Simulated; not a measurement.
A relaxed cell of Ca2Ti2N is given with its symmetry left out. The cell was found from a proposed guess, not taken from experiment.

All numbers below come from DFT PBE, scalar-relativistic, plane waves, PAW. Cutoff 420 eV, Γ-centred mesh, Gaussian smearing, no spin polarisation.

```
CELL_PARAMETERS angstrom
3.27825 0.00000 0.00000
-1.63913 2.83905 0.00000
0.00000 0.00000 22.27837
ATOMIC_POSITIONS crystal
Ca 0.33333 0.66667 0.67412
Ca 0.66667 0.33333 0.32588
Ca 0.66667 0.33333 0.17412
Ca 0.33333 0.66667 0.82588
Ti 0.33333 0.66667 0.45563
Ti 0.66667 0.33333 0.54437
Ti 0.33333 0.66667 0.04437
Ti 0.66667 0.33333 0.95563
N 0.00000 0.00000 0.50000
N 0.00000 0.00000 0.00000
```

Energies over the elements count from the elements' standard structures at the same level (N₂ as a molecule), with no fitted energy shifts.

Q: Find its symmetry and describe it.

A: P6_3/mmc (No. 194). Conventional cell: a = 3.278 Å, c = 22.278 Å. Around Ca lie 7 Ca at 3.28–3.38 Å and 3 Ti at 3.46 Å; Ti is surrounded by 3 N at 2.14 Å, 3 Ti at 2.74 Å, 6 Ti at 3.28 Å and 3 Ca at 3.46 Å; around N lie 6 Ti at 2.14 Å.

Q: How far does it lie from the elements in energy?

A: −0.39 eV/atom. Whether it is stable depends on the other phases of the system, which aren't compared here.

Q: Is it a metal?

A: Yes, bands cross the Fermi level on the 12×12×2 mesh.

The last run used a 12×12×2 mesh (in the run's order of axes) for its 10-atom cell and Gaussian smearing of 0.10 eV. A structure relaxed within its symmetry needn't be a true minimum.

Of two of the runs behind this (PBE cell relaxation; inputs of 10 atoms), the shorter took 2 min of wall time and the longer 2.2 min, on one thread of Arm Neoverse V2. Launch command: `dft run input.yaml --threads 1 --pin off --max-ram 2560MiB --backend cpu --events-out ev --progress --plain --runs-dir out`. The hosts were shared, and the program was a development build.
